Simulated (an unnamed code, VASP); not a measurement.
# Al27N26 (V_N) in two plane-wave programs, part 2 of 2

Aim: how closely do two programs agree when they are given the same cell, functional and k mesh? The cell is taken from a series of runs on this material, whose earlier steps may have relaxed, scaled, displaced or heated it; both programs get it as it stands.

VASP 6.6.1 and the unnamed code.

So far: The structure; the unnamed code: single point, PBE.

## 3. VASP: single point, PBE

Level of this step: PBE; plane waves and PAW (Al, N) (VASP).

The same cell, functional, mesh and smearing now go to VASP, with its own data sets.

Lines of VASP's logs that name or quote its potential files are left out.

The input, INCAR:

```
SYSTEM = Al27N26
PREC = Accurate
ENCUT = 520
EDIFF = 1E-06
NELM = 120
ISMEAR = -1
SIGMA = 0.01
LREAL = Auto
ALGO = Normal
GGA = PE
NELECT = 210
NBANDS = 142
LORBIT = 11
LWAVE = .FALSE.
LCHARG = .FALSE.
ISIF = 2
LASPH = .TRUE.
GGA_COMPAT = .FALSE.
EFERMI = MIDGAP
```

The input, POSCAR:

```
Al27N26
1.0
    0.0000000000      6.6037493708      6.6037493708
    6.6037493708      0.0000000000      6.6037493708
    6.6037493708      6.6037493708      0.0000000000
Al N
27 26
Direct
    0.0001205220      0.0003369184      0.9996351383
    0.0010248713      0.0012470018      0.3324114334
    0.0001182272      0.0003296733      0.6670215243
    0.0010201928      0.3331204737      0.0005503368
    0.0010185512      0.3331091364      0.3324282562
    0.9995539512      0.3328652778      0.6673415669
    0.0001135394      0.6677058821      0.9996481033
    0.9995511846      0.6680379422      0.3321682294
    0.9995540776      0.6680461861      0.6673369120
    0.3328989458      0.0012445864      0.0005412773
    0.3328916722      0.0012446228      0.3324170672
    0.3326531871      0.9997731937      0.6673325961
    0.3328912355      0.3331098367      0.0005553558
    0.3306361166      0.3308580502      0.3301592758
    0.3306191392      0.3308480248      0.6754800305
    0.3326451955      0.6680353420      0.9990752799
    0.3306256444      0.6761703056      0.3301458999
    0.3326392940      0.6680372453      0.6673417463
    0.6674961622      0.0003252282      0.9996414046
    0.6678160841      0.9997695329      0.3321669789
    0.6678231827      0.9997718014      0.6673347341
    0.6678146916      0.3328578320      0.9990760960
    0.6759464690      0.3308521171      0.3301408749
    0.6678155732      0.3328500474      0.6673475624
    0.6678241816      0.6680384937      0.9990678671
    0.6678155733      0.6680295379      0.3321692950
    0.6669563422      0.6671697298      0.6664829591
    0.0836448076      0.0838623456      0.0831582197
    0.0836348792      0.0838534460      0.4164528572
    0.0836636773      0.0838764821      0.7497830039
    0.0836367431      0.4171375723      0.0831724536
    0.0835892280      0.4176684470      0.4169766547
    0.0835833528      0.4176747820      0.7488709252
    0.0836588293      0.7504813501      0.0831834425
    0.0835855720      0.7495722108      0.4169697320
    0.0836517263      0.7504763932      0.7497952247
    0.4169234649      0.0838513430      0.0831638942
    0.4174525603      0.0838104820      0.4169660603
    0.4174589643      0.0838097454      0.7488610762
    0.4174480225      0.4176706888      0.0831098052
    0.4174461231      0.4176682273      0.7488743119
    0.4174573363      0.7495676099      0.0831022079
    0.4174441779      0.7495629030      0.4169750721
    0.4169978881      0.7504975962      0.7497983507
    0.7502687832      0.0838691269      0.0831760715
    0.7493472473      0.0838119701      0.4169647353
    0.7502658548      0.0838632599      0.7497885311
    0.7493466503      0.4176725132      0.0831030762
    0.7493376662      0.4176610369      0.4169791593
    0.7502771665      0.4172142511      0.7497979996
    0.7502632377      0.7504706392      0.0831836353
    0.7502771113      0.7504929467      0.4165213935
    0.7502780157      0.7504971251      0.7497915308
```

The input, KPOINTS:

```
Automatic mesh
0
Gamma
1 1 1
0 0 0
```

Potentials, in the order of the species: Al and N (PBE family, release 64).

Launch:

```sh
$ export OMP_NUM_THREADS=3
$ mpirun -np 1 vasp_gam
```

Numbers of over 12 decimals in the logs are rounded to 6 here.

The log of the run:

```text
[banner, memory and clock lines left out]
running    1 mpi-ranks, on    1 nodes
[...]
Offloading initialized ...    1 GPUs detected
[...]
LDA part: xc-table for (Slater+PW92), standard interpolation
 POSCAR, INCAR and KPOINTS ok, starting setup
[...]
entering main loop
       N       E                     dE             d eps       ncg     rms          rms(c)
DAV:   1     0.139398691353E+04    0.13940E+04   -0.11123E+05   284   0.141E+03
DAV:   2    -0.312594453234E+03   -0.17066E+04   -0.16191E+04   362   0.310E+02
DAV:   3    -0.453948834886E+03   -0.14135E+03   -0.13986E+03   344   0.945E+01
DAV:   4    -0.456656911480E+03   -0.27081E+01   -0.27008E+01   320   0.143E+01
DAV:   5    -0.456702503171E+03   -0.45592E-01   -0.45578E-01   336   0.187E+00BRMIX: very serious problems
 the old and the new charge density differ
 old charge density:   211.00000 new  210.00000
    0.442E+01
DAV:   6    -0.392078178186E+03    0.64624E+02   -0.27345E+02   328   0.355E+01    0.154E+01
DAV:   7    -0.392233791242E+03   -0.15561E+00   -0.95264E+00   328   0.690E+00    0.106E+01
DAV:   8    -0.392101794118E+03    0.13200E+00   -0.12504E+00   328   0.344E+00    0.162E+00
DAV:   9    -0.392053485007E+03    0.48309E-01   -0.28468E-01   344   0.124E+00    0.956E-01
[...]
DAV:  14    -0.392058389814E+03    0.87910E-05   -0.38494E-05   360   0.198E-02    0.135E-02
DAV:  15    -0.392058390052E+03   -0.23715E-06   -0.35713E-05   336   0.158E-02    0.693E-03
DAV:  16    -0.392058390174E+03   -0.12255E-06   -0.30967E-06   224   0.505E-03
   1 F= -.39205839E+03 E0= -.39205839E+03  d E =0.000000E+00
```

Parts of OUTCAR (step 3):

```text
  Total       -9.5808512     -9.5827002     -9.5842270      0.0003922     -0.0019045     -0.0070067
  in kB      -26.6509648    -26.6561080    -26.6603552      0.0010909     -0.0052978     -0.0194904
  external PRESSURE =     -26.6558094 kB  Pullay stress =       0.0000000 kB

 POSITION                                       TOTAL-FORCE (eV/Angst)
 -----------------------------------------------------------------------------------
      6.60356      6.60214      0.00302         0.000564     -0.000364      0.001795
      2.20340      2.20193      0.01500        -0.001709     -0.001975      0.002459
      4.40702      4.40562      0.00296         0.001055      0.001523     -0.000334
      2.20348      0.01037      2.20658        -0.001080      0.001292     -0.000930
      4.39504      2.20200      2.20650        -0.004535      0.000394      0.002180
      6.60512     11.00776      8.79896         0.001832      0.002023     -0.000951
     11.01079      6.60218      4.41011         0.000217     -0.001561      0.000745
      6.60511      8.79434     11.01234         0.001877      0.000150      0.000903
      8.81854     11.00773     11.01241         0.002542     -0.001288     -0.003748
      0.01179      2.20196      2.20660         0.002764     -0.001431     -0.001960
      2.20342      4.39353      2.20655         0.000262     -0.004376      0.001197
     11.00915      6.60366      8.79901         0.001765      0.001955     -0.001478
      2.20344      2.20200      4.39810         0.001062      0.002072     -0.004339
      4.36519      4.36373      4.36834        -0.004783     -0.004398     -0.003207
[...]
-----------------------------------------------------------------------------------
    total drift:                                0.010728      0.019115      0.003748

  FREE ENERGIE OF THE ION-ELECTRON SYSTEM (eV)
  ---------------------------------------------------
  free  energy   TOTEN  =      -392.0583901741 eV

  energy  without entropy=     -392.0583901741  energy(sigma->0) =     -392.05839017

[... 2 further parts left out ...]
[key lines of the parts left out:]
E-fermi :   7.8310
```

The cell is charged against a uniform background.

The run ends at a pressure of -2.67 GPa, with forces up to 0.0077 eV/Å.

## 4. Side by side

Known differences besides the potentials themselves: the cutoff is 420 eV in the unnamed code and 520 eV in VASP (PREC = Accurate, projectors in real space). Total energies have different zeros and are not compared.

The two programs side by side:

| quantity | unnamed code | VASP | difference |
| --- | --- | --- | --- |
| gap on the k mesh (eV) | 4.171 | 4.175 | -0.004 |

A gap on the mesh is an upper bound, since the band edges may lie between its points. The cell carries a charge of +1 e against a uniform background, so its pressure also hangs on how the neutralising background is counted, and in a defect's cell a gap may be the spacing between its levels.

## 5. What came out

```yaml
difference_in_gap_on_the_k_mesh_single_point_pbe: -0.0042 eV
```

In words: The difference in gap on the k mesh is -0.0042 eV (single point, PBE), within the 0.08 eV picked in this series as the mark of a large difference. How closely two codes agree says nothing of how well the functional describes the real material.

[Lines on the potential files, build, host, timing and source positions are cut from VASP's logs without a mark.]

[Logs are printed without paths, hosts, clocks, repeated set-up lines and the standing remarks that a program may print on its own settings, such as how far it seeks lower states.]

[Hosts, paths, dates, database ids (printed as entryN), source tags and the programs' standing remarks are cut or masked in the printed files.]

[VASP runs that did not converge can be left out without a line of their own.]
